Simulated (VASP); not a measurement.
Pd (a cell with a defect): relaxation of the atoms with LDA

Crystal: Pd (a cell with a defect).

```
Pd
1.0
     7.68000    0.00000    0.00000
     0.00000    7.68000    0.00000
     0.00000    0.00000    7.68000
Pd
31
Direct
  0.00000 0.00000 0.50000
  0.00000 0.50000 0.00000
  0.00000 0.50000 0.50000
  0.50000 0.00000 0.00000
  0.50000 0.00000 0.50000
  0.50000 0.50000 0.00000
  0.50000 0.50000 0.50000
  0.00000 0.25000 0.25000
  0.00000 0.25000 0.75000
  0.00000 0.75000 0.25000
  0.00000 0.75000 0.75000
  0.50000 0.25000 0.25000
  0.50000 0.25000 0.75000
  0.50000 0.75000 0.25000
  0.50000 0.75000 0.75000
  0.25000 0.00000 0.25000
  0.25000 0.00000 0.75000
  0.25000 0.50000 0.25000
  0.25000 0.50000 0.75000
  0.75000 0.00000 0.25000
  0.75000 0.00000 0.75000
  0.75000 0.50000 0.25000
  0.75000 0.50000 0.75000
  0.25000 0.25000 0.00000
  0.25000 0.25000 0.50000
  0.25000 0.75000 0.00000
  0.25000 0.75000 0.50000
  0.75000 0.25000 0.00000
  0.75000 0.25000 0.50000
  0.75000 0.75000 0.00000
  0.75000 0.75000 0.50000
```

The cell was built by a generator and needn't be a form met in nature.

```
Program                : VASP 6.6.1
Task                   : relaxation of the atoms
Functional             : LDA
Potentials or basis    : VASP PAW LDA potentials, release 64 (Pd)
Cutoff                 : 320 eV
k mesh                 : 5 × 5 × 5
Occupations            : fermi-dirac, width 0.05 eV
Spin                   : no spin polarisation
Further INCAR settings : ALGO = Normal; EDIFF = 1e-06; IBRION = 2; EDIFFG = -0.02; NSW = 60
```

```
Energy gained by relaxing    : 4.5 meV/atom
Ionic steps                  : 5
Pressure after relaxing      : -3.3 GPa
Largest force after relaxing : 0.015 eV/Å
Band gap on the k mesh       : none (metal or under the smearing width)
```

Forces in eV/Å, atoms in the order of the input:
```
Pd   0.000  0.000  0.000
Pd   0.000  0.000  0.000
Pd   0.000  0.000  0.000
Pd   0.000  0.000  0.000
Pd   0.000  0.000  0.000
Pd   0.000  0.000  0.000
Pd   0.000  0.000  0.000
Pd   0.000  0.005  0.005
Pd   0.000  0.005 -0.005
Pd   0.000 -0.005  0.005
Pd   0.000 -0.005 -0.005
Pd   0.000 -0.011 -0.011
Pd   0.000 -0.011  0.011
Pd   0.000  0.011 -0.011
Pd   0.000  0.011  0.011
Pd   0.005  0.000  0.005
Pd   0.005  0.000 -0.005
Pd  -0.011  0.000 -0.011
Pd  -0.011  0.000  0.011
Pd  -0.005  0.000  0.005
Pd  -0.005  0.000 -0.005
Pd   0.011  0.000 -0.011
Pd   0.011  0.000  0.011
Pd   0.005  0.005  0.000
Pd  -0.011 -0.011  0.000
Pd   0.005 -0.005  0.000
Pd  -0.011  0.011  0.000
Pd  -0.005  0.005  0.000
Pd   0.011 -0.011  0.000
Pd  -0.005 -0.005  0.000
Pd   0.011  0.011  0.000
```

Step by step:
| step | energy change (eV) | largest force (eV/Å) | pressure (GPa) |
| --- | --- | --- | --- |
| 1 | 0.0000 | 0.4306 | -2.64 |
| 2 | -0.0885 | 0.2495 | -2.95 |
| 3 | -0.1356 | 0.0990 | -3.25 |
| 4 | -0.1356 | 0.0996 | -3.26 |
| 5 | -0.1400 | 0.0152 | -3.26 |

Final structure:
```
CELL_PARAMETERS angstrom
7.68000 0.00000 0.00000
0.00000 7.68000 0.00000
0.00000 0.00000 7.68000
ATOMIC_POSITIONS crystal
Pd 0.00000 0.00000 0.50000
Pd 0.00000 0.50000 0.00000
Pd 0.00000 0.50000 0.50000
Pd 0.50000 0.00000 0.00000
Pd 0.50000 0.00000 0.50000
Pd 0.50000 0.50000 0.00000
Pd 0.50000 0.50000 0.50000
Pd 0.00000 0.24532 0.24532
Pd 0.00000 0.24532 0.75468
Pd 0.00000 0.75468 0.24532
Pd 0.00000 0.75468 0.75468
Pd 0.50000 0.24860 0.24860
Pd 0.50000 0.24860 0.75140
Pd 0.50000 0.75140 0.24860
Pd 0.50000 0.75140 0.75140
Pd 0.24532 0.00000 0.24532
Pd 0.24532 0.00000 0.75468
Pd 0.24860 0.50000 0.24860
Pd 0.24860 0.50000 0.75140
Pd 0.75468 0.00000 0.24532
Pd 0.75468 0.00000 0.75468
Pd 0.75140 0.50000 0.24860
Pd 0.75140 0.50000 0.75140
Pd 0.24532 0.24532 0.00000
Pd 0.24860 0.24860 0.50000
Pd 0.24532 0.75468 0.00000
Pd 0.24860 0.75140 0.50000
Pd 0.75468 0.24532 0.00000
Pd 0.75140 0.24860 0.50000
Pd 0.75468 0.75468 0.00000
Pd 0.75140 0.75140 0.50000
```

Levels at points of the mesh, in eV from the Fermi level:
```
           k point  band 151  band 152  band 153  band 154  band 155  band 156  band 157  band 158  band 159  band 160
(0.00, 0.00, 0.00)      0.15      0.15      0.15      0.35      0.36      0.36      0.36      0.36      0.36      0.36
```

Wall time 34 min on 1 thread of Intel(R) Xeon(R) Platinum 8488C (Sapphire Rapids), with other jobs on the host, peak memory 0.42 GiB.
